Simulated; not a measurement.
An input:

```yaml
crystal:
  lattice:
    - [4.4030075769, 0.0, 0.0]
    - [-2.2015037884, 3.8131164147, 0.0]
    - [0.0, 0.0, 2.7677771263]
  atoms:
    - { symbol: Ru, position: [0.0, 0.0, 0.0] }
    - { symbol: Ru, position: [0.3333333333, 0.6666666667, 0.5] }
    - { symbol: Ru, position: [0.6666666667, 0.3333333333, 0.5] }
hamiltonian:
  xc: r2scan
  pseudopotentials:
    kind: paw
    paw:
      Ru: "pseudopotentials/Ru.paw"
basis:
  ecutwfc: 500
  fft_grid_basis: typed
kpoints:
  mp_grid: { grid: [10, 10, 13], shift: [0, 0, 0] }
magnetization:
  spin_polarized: false
scf:
  occupations: { method: fermi_dirac, width: 0.1 }
  lower_state_search: "off"
output:
  stress: true
```

Output

```
Engine: dft, x86_64-unknown-linux-gnu
Pseudopotentials: kind: paw
Pseudopotential: Ru, paw, valence charge 16, recommended cutoff 500 eV (meta_gga) 
Functional definition: r2SCAN
  parameter k0 = 0.174
  parameter k1 = 0.065
  parameter a1 = 4.9479
  exchange = r2scan_x(k0 = k0, k1 = k1, a1 = a1)
  correlation = r2scan_c
Crystal: 3 atoms, lattice volume = 46.469 Å³
Basis set: ecut = 500 eV, 1163 PW (Γ), exchange–correlation on 144×144×96 points (64 copies of the dense FFT grid, shifted against one another)
Bands: 29, of which v1, the nominal top of the filled ones, is band 24 counted from 1 (23 counted from 0)
Symmetry: 24 space group operations
Space group: P6/mmm (ITA 191), of the structure as read, at distance tolerance 3.6e-5 Å
k-points: 98 of 1300
Non-local potential: Ru, projectors of the file, l = 0: 3, l = 1: 2, l = 2: 2, l = 3: 1
PAW form: soft (Blöchl's): semilocal exchange-correlation on the pseudo side does not see the compensation charge
PAW frozen core: Ru, regenerated for the run's functional (the file was generated under x = pbe(κ = 0.804, μ = 0.2195149727645171), c = pbe(β = 0.06672455060314922))
PAW one-centre angular grid: Ru, 590 points (default); XC on 160 Gauss nodes
Initial density: superposition of atomic densities (neutral atoms: chi_scale 0, normalization atom), corrected by the library's trained network
Initial wavefunctions: pseudopotential atomic-orbital guess
Functional: x = r2scan, c = r2scan; τ floored in thin density (d = 2e-4 eV/Å³)
SCF iter   1: F=-17670.871009 eV  HF=-17670.860678 eV  |F-HF|=1.03e-2  |Δ(HF+E_count)|=         —  Δρ=1.28e-2  dr2=3.98e-2  dr2_τ=2.67e-2  ethr=1.77e-3  ⟨swp⟩=4.5  Hψ=9989  notcnv=0
SCF iter   2: F=-17670.871859 eV  HF=-17670.892228 eV  |F-HF|=2.04e-2  |Δ(HF+E_count)|=   3.15e-2  Δρ=8.92e-3  dr2=3.26e-2  dr2_τ=3.71e-3  ethr=8.28e-5  ⟨swp⟩=2.0  Hψ=6519  notcnv=0
SCF iter   3: F=-17670.498457 eV  HF=-17670.922634 eV  |F-HF|=4.24e-1  |Δ(HF+E_count)|=   3.04e-2  Δρ=2.14e-2  dr2=4.60e-1  dr2_τ=2.63e-2  ethr=6.79e-5  ⟨swp⟩=2.0  Hψ=4898  notcnv=0  recentre
SCF iter   4: F=-17670.894572 eV  HF=-17670.892933 eV  |F-HF|=1.64e-3  |Δ(HF+E_count)|=   2.97e-2  Δρ=4.40e-3  dr2=2.68e-3  dr2_τ=1.80e-4  ethr=6.79e-5  ⟨swp⟩=2.0  Hψ=4784  notcnv=0
SCF iter   5: F=-17670.895174 eV  HF=-17670.895208 eV  |F-HF|=3.35e-5  |Δ(HF+E_count)|=   2.28e-3  Δρ=7.37e-4  dr2=2.02e-4  dr2_τ=2.41e-5  ethr=5.57e-6  ⟨swp⟩=2.8  Hψ=6325  notcnv=0
SCF iter   6: F=-17670.895304 eV  HF=-17670.895292 eV  |F-HF|=1.20e-5  |Δ(HF+E_count)|=   8.39e-5  Δρ=2.07e-4  dr2=1.33e-5  dr2_τ=8.66e-7  ethr=4.21e-7  ⟨swp⟩=2.2  Hψ=4598  notcnv=0
SCF iter   7: F=-17670.895315 eV  HF=-17670.895312 eV  |F-HF|=2.18e-6  |Δ(HF+E_count)|=   2.06e-5  Δρ=6.37e-5  dr2=1.13e-6  dr2_τ=1.42e-7  ethr=2.76e-8  ⟨swp⟩=2.0  Hψ=4820  notcnv=0
SCF iter   8: F=-17670.895315 eV  HF=-17670.895315 eV  |F-HF|=3.49e-7  |Δ(HF+E_count)|=   2.58e-6  Δρ=2.47e-5  dr2=1.56e-7  dr2_τ=9.46e-9  ethr=2.35e-9  ⟨swp⟩=2.0  Hψ=4951  notcnv=0
SCF iter   9: F=-17670.895315 eV  HF=-17670.895315 eV  |F-HF|=6.65e-9  |Δ(HF+E_count)|=   4.12e-7  Δρ=9.92e-6  dr2=4.40e-8  dr2_τ=2.77e-9  ethr=2.08e-10  ⟨swp⟩=4.4  Hψ=9459  notcnv=0
SCF 1 converged in 9 iterations: F = -17670.895315 eV  dr2 = 4.40e-8
SCF converged after 9 iterations
Free energy (F): -17670.895315 eV
Harris-Foulkes:  -17670.895315 eV  (|F-HF|=6.65e-9)
Internal energy: -17670.766028 eV  (E = F + TS)
E sigma→0 (E₀):  -17670.830672 eV
Entropy (-TS):   -0.129287 eV (-43.096 meV/atom)
Fermi energy:    19.984503 eV
--- Per-component energies (eV) ---
  E_band       = -359.314074
  E_kinetic    = 1530.118387
  E_local      = -4207.103917  (includes V_loc(G=0)·N_el)
  E_nonlocal   = 1029.640837
  E_hartree    = 1354.753567
  E_xc         = -547.067045
  E_vxc        = -792.275353  (∫ρ·V_xc dr)
  E_paw        = -10436.552990  (= ΣΔE_a)
  E_vpaw       = -685.110635  (= ΣTr[D̂ρ^β])
  E_aug_tail   = 0.000264  (compensation charges beyond the density's cutoff)
  E_vtau       = 55.912366  (kinetic-family band-sum trace: ∫τ·v_τ [+ j·A + Jᵃ·Aᵃ] dr)
  E_ewald      = -6393.622266
  E_core_change = -0.932867  (= ΣΔE_core)
  E_smearing   = -0.129287  (= −TS)
  E_closure    = -0.000000  (closes the sum)
  Σ components = -17670.895315   (vs F -17670.895315, Δ=0.00e0)
--- Stress (GPa, compression-positive) ---
      -28.643826       0.000000       0.000000
        0.000000     -28.643826       0.000000
        0.000000       0.000000     -24.586976
  P = ⅓ Tr σ = -27.2915 GPa (-272.915 kbar)
```

Command:

```sh
dft run input.yaml --threads 1 --pin off --max-ram 3584MiB --backend cpu --events-out ev --progress --plain --runs-dir out
```

On 1 thread of Intel(R) Xeon(R) Platinum 8259CL CPU @ 2.50GHz (Skylake/Cascade Lake) (shared host) this took about 30 s of wall time and 29 s of CPU time.
